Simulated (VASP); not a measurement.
# Au: screened Coulomb integrals in the open shell of a free atom (constrained RPA), by potentials

Au, atom in box, 1 atom in the cell.

| Potentials | Screened Coulomb integral, mean over all pairs of the shell (eV) | Time (s) |
|---|---|---|
| Au_GW | 7.51 | 359 |
| Au_sv_GW | 7.50 | 367 |

Limits: the atom sits in a small periodic box, whose images bear on all the integrals, and no larger one was tried.

## Input of the first row

INCAR.step1:
```
ENCUT    = 420            # plane-wave cutoff, eV
PREC     = Accurate       # precision mode
ISMEAR   = -1             # smearing method
SIGMA    = 0.1            # smearing width, eV
LASPH    = True           # aspherical terms in the spheres
EDIFF    = 1E-7           # SCF threshold, eV
GGA      = PE             # functional
ALGO     = Normal         # electronic algorithm
NELM     = 150            # most SCF steps
LWAVE    = True           # write WAVECAR
LCHARG   = False          # write CHGCAR
```

INCAR.step2, as INCAR.step1 but for:
```
- ALGO = Normal
- NELM = 150
+ ALGO = Exact
+ NELM = 1
+ NBANDS = 156
+ LOPTICS = True
```

INCAR.step3:
```
ENCUT    = 420            # plane-wave cutoff, eV
PREC     = Accurate       # precision mode
ISMEAR   = -1             # smearing method
SIGMA    = 0.1            # smearing width, eV
LASPH    = True           # aspherical terms in the spheres
GGA      = PE             # functional
ALGO     = CRPA           # electronic algorithm
NBANDS   = 156            # bands
ENCUTGW  = 100            # cutoff of the response function
PRECFOCK = Fast         
LOCALIZED_BASIS= BLOCH        
LWAVE    = False          # write WAVECAR
LCHARG   = False          # write CHGCAR
NCRPA_BANDS= 6            
NTARGET_STATES= 6             
```

INCAR.step4, as INCAR.step3 but for:
```
- NCRPA_BANDS = 6
```

KPOINTS:
```
k-points
0
Gamma
  1 1 1
```

POSCAR:
```
Au
1.0
    7.5000000000      0.0000000000      0.0000000000
    0.0000000000      7.5000000000      0.0000000000
    0.0000000000      0.0000000000      7.5000000000
Au
1
Direct
    0.5000000000      0.5000000000      0.5000000000
```

Commands (each step's output is kept before the next begins):
```
cat potpaw_PBE.64/Au_GW/POTCAR > POTCAR
cp INCAR.step1 INCAR
mpirun -np 4 vasp_std > vasp.out
cp INCAR.step2 INCAR
mpirun -np 4 vasp_std > vasp.out
cp INCAR.step3 INCAR
mpirun -np 4 vasp_std > vasp.out
rm WFULL*.tmp
cp INCAR.step4 INCAR
mpirun -np 4 vasp_std > vasp.out
```

Changes of the last row against the first:
```
(step 2)
- NBANDS = 156
+ NBANDS = 160
(step 3)
- NBANDS = 156
- NCRPA_BANDS = 6
- NTARGET_STATES = 6
+ NBANDS = 160
+ NCRPA_BANDS = 10
+ NTARGET_STATES = 10
(step 4)
- NBANDS = 156
- NTARGET_STATES = 6
+ NBANDS = 160
+ NTARGET_STATES = 10
- cat potpaw_PBE.64/Au_GW/POTCAR > POTCAR
+ cat potpaw_PBE.64/Au_sv_GW/POTCAR > POTCAR
```

VASP 6.6.1 took 359 s on 4 cores (Intel Xeon Platinum 8488C (Sapphire Rapids)), a shared host.
